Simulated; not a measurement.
**C started on an O site in monoclinic HfO2, 96 atoms, charge +1 (first site at 0.276, 0.629, 0.510 in fractions of the cell)**

All numbers come from an electronic-structure code (PAW, plane waves, no spin–orbit coupling) at the single k point (¼, ¼, ¼) without its symmetry partners. The atoms were relaxed with PBEsol in a fixed cell; other functionals are single points on those atoms unless said otherwise. The valence top and gap of the host come from its small cell on a dense mesh, with the band extrema sought between the mesh points, lined up by the mean potential, PBEsol gap 3.97 eV, HSE06 gap 5.67 eV. The charge correction uses an assumed dielectric constant of 18.

Relaxed structure:

```cif
data_structure
_symmetry_space_group_name_H-M 'P 1'
_symmetry_Int_Tables_number 1
_cell_length_a 10.1921
_cell_length_b 10.3531
_cell_length_c 10.5413
_cell_angle_alpha 90.000
_cell_angle_beta 99.608
_cell_angle_gamma 90.000
_cell_volume 1096.71
loop_
_atom_site_label
_atom_site_type_symbol
_atom_site_fract_x
_atom_site_fract_y
_atom_site_fract_z
_atom_site_occupancy
Hf1 Hf 0.13729 0.02079 0.10441 1
Hf2 Hf 0.13737 0.02235 0.60463 1
Hf3 Hf 0.13874 0.52007 0.10340 1
Hf4 Hf 0.13250 0.51804 0.60834 1
Hf5 Hf 0.63892 0.02118 0.10375 1
Hf6 Hf 0.63994 0.02258 0.60451 1
Hf7 Hf 0.63819 0.52094 0.10400 1
Hf8 Hf 0.63821 0.52183 0.60355 1
Hf9 Hf 0.36199 0.26868 0.14300 1
Hf10 Hf 0.36121 0.27121 0.64587 1
Hf11 Hf 0.36235 0.77142 0.14665 1
Hf12 Hf 0.36783 0.78220 0.65750 1
Hf13 Hf 0.86157 0.27151 0.14521 1
Hf14 Hf 0.85930 0.27051 0.64658 1
Hf15 Hf 0.85887 0.77156 0.14421 1
Hf16 Hf 0.86075 0.77190 0.64624 1
Hf17 Hf 0.36640 0.46880 0.38899 1
Hf18 Hf 0.36140 0.47929 0.89587 1
Hf19 Hf 0.36233 0.97884 0.39637 1
Hf20 Hf 0.35967 0.98200 0.89922 1
Hf21 Hf 0.86144 0.47906 0.39505 1
Hf22 Hf 0.86132 0.47825 0.89559 1
Hf23 Hf 0.86087 0.97863 0.39632 1
Hf24 Hf 0.86135 0.97928 0.89609 1
Hf25 Hf 0.13812 0.22780 0.35340 1
Hf26 Hf 0.13737 0.22899 0.85371 1
Hf27 Hf 0.13356 0.73285 0.34726 1
Hf28 Hf 0.13753 0.72919 0.85543 1
Hf29 Hf 0.64237 0.22630 0.35344 1
Hf30 Hf 0.63774 0.22918 0.85420 1
Hf31 Hf 0.63865 0.72906 0.35412 1
Hf32 Hf 0.64129 0.72759 0.85557 1
O1 O 0.03554 0.16881 0.17055 1
O2 O 0.03479 0.16938 0.66975 1
O3 O 0.03430 0.66913 0.16768 1
O4 O 0.03467 0.66878 0.67174 1
O5 O 0.53767 0.16861 0.16930 1
O6 O 0.53606 0.17017 0.66978 1
O7 O 0.53613 0.66877 0.17062 1
O8 O 0.53467 0.66913 0.67170 1
O9 O 0.46388 0.41880 0.07981 1
O10 O 0.46463 0.41759 0.57628 1
O11 O 0.46372 0.91969 0.08133 1
O12 O 0.46467 0.92363 0.58170 1
O13 O 0.96452 0.41844 0.07919 1
O14 O 0.96173 0.41941 0.58081 1
O15 O 0.96319 0.91916 0.08017 1
O16 O 0.96438 0.91856 0.57974 1
O17 O 0.46679 0.32532 0.32709 1
O18 O 0.46416 0.33292 0.82854 1
O19 O 0.46389 0.83013 0.33102 1
O20 O 0.46781 0.83497 0.83452 1
O21 O 0.96506 0.33209 0.33009 1
O22 O 0.96346 0.33106 0.82907 1
O23 O 0.96186 0.83143 0.32794 1
O24 O 0.96358 0.83113 0.83040 1
O25 O 0.03623 0.07967 0.41995 1
O26 O 0.03575 0.08091 0.92033 1
O27 O 0.04135 0.58176 0.42292 1
O28 O 0.03620 0.58003 0.91980 1
O29 O 0.53717 0.07995 0.41932 1
O30 O 0.53473 0.08266 0.92092 1
O31 O 0.53586 0.57921 0.41853 1
O32 O 0.53528 0.58244 0.92104 1
O33 O 0.22508 0.37571 0.23733 1
O34 O 0.22280 0.37887 0.74012 1
O35 O 0.22326 0.87893 0.24072 1
O36 O 0.22354 0.88260 0.74437 1
O37 O 0.72445 0.37913 0.24021 1
O38 O 0.72276 0.37985 0.73941 1
O39 O 0.72239 0.87876 0.24016 1
O40 O 0.72325 0.87960 0.74040 1
O41 O 0.27547 0.12861 0.00959 1
O42 O 0.27585 0.12873 0.50977 1
O43 O 0.27648 0.62903 0.01076 1
O44 O 0.77637 0.12930 0.00946 1
O45 O 0.77754 0.12887 0.50963 1
O46 O 0.77641 0.62867 0.00947 1
O47 O 0.77628 0.62904 0.50969 1
O48 O 0.27685 0.11961 0.25962 1
O49 O 0.27625 0.12269 0.76007 1
O50 O 0.27552 0.61866 0.26173 1
O51 O 0.27593 0.62235 0.75935 1
O52 O 0.77812 0.12017 0.25962 1
O53 O 0.77625 0.12165 0.75976 1
O54 O 0.77753 0.62079 0.26000 1
O55 O 0.77622 0.62115 0.75980 1
O56 O 0.22436 0.37192 0.48894 1
O57 O 0.22368 0.37056 0.98896 1
O58 O 0.22454 0.86675 0.49264 1
O59 O 0.22322 0.87063 0.99215 1
O60 O 0.72432 0.37079 0.48904 1
O61 O 0.72340 0.37117 0.98986 1
O62 O 0.72340 0.87095 0.49063 1
O63 O 0.72338 0.87057 0.99018 1
C1 C 0.28982 0.62958 0.51024 1
```

Chemical potentials μ are those of reference phases of the elements at zero temperature by the same functional (the usual solids, diamond for C, grey Sn, and the molecules H2, N2, O2, F2, Cl2, Br2 and S8).

```tsv
functional	E(defect) − E(host) − Σ nμ + q·E_VBM (eV)	monopole (eV)	alignment (eV)	formation energy at E_F = VBM (eV)	moment (μB)	wall time, shared host
PBEsol	8.37	0.11	-0.03	8.45	3.0	9.1 s on NVIDIA GB200 (relaxation)
```

Problem. Estimate the formation energy and moment that HSE06 gives on these atoms.

Solution. 7.68 eV at E_F = VBM (7.58 eV before the monopole term 0.11 eV and the alignment -0.01 eV), moment 3.0 μB.

HSE06 one-electron levels near the gap (the ten most localised at most), from the host's valence top, not corrected for the charge's images:

| level (eV) | spin | filling | atoms sharing it | element of the atom with most weight |
| --- | --- | --- | --- | --- |
| -0.30 | up | 1.00 | 28.0 | C |
| -0.27 | up | 1.00 | 22.3 | C |
| -0.13 | up | 1.00 | 37.2 | spread |
| -0.12 | down | 1.00 | 27.2 | O |
| -0.09 | up | 1.00 | 38.2 | spread |
| -0.08 | down | 1.00 | 28.3 | O |
| -0.02 | up | 1.00 | 8.4 | C |
| 2.66 | down | 0.00 | 3.1 | C |
| 2.98 | down | 0.00 | 3.0 | C |
| 3.30 | down | 0.00 | 3.0 | C |

All elements are taken at their own reference at once; growth conditions shift these energies, within the limits that competing phases set.

One k point and a cell of this size can leave errors of several tenths of an eV in such numbers.
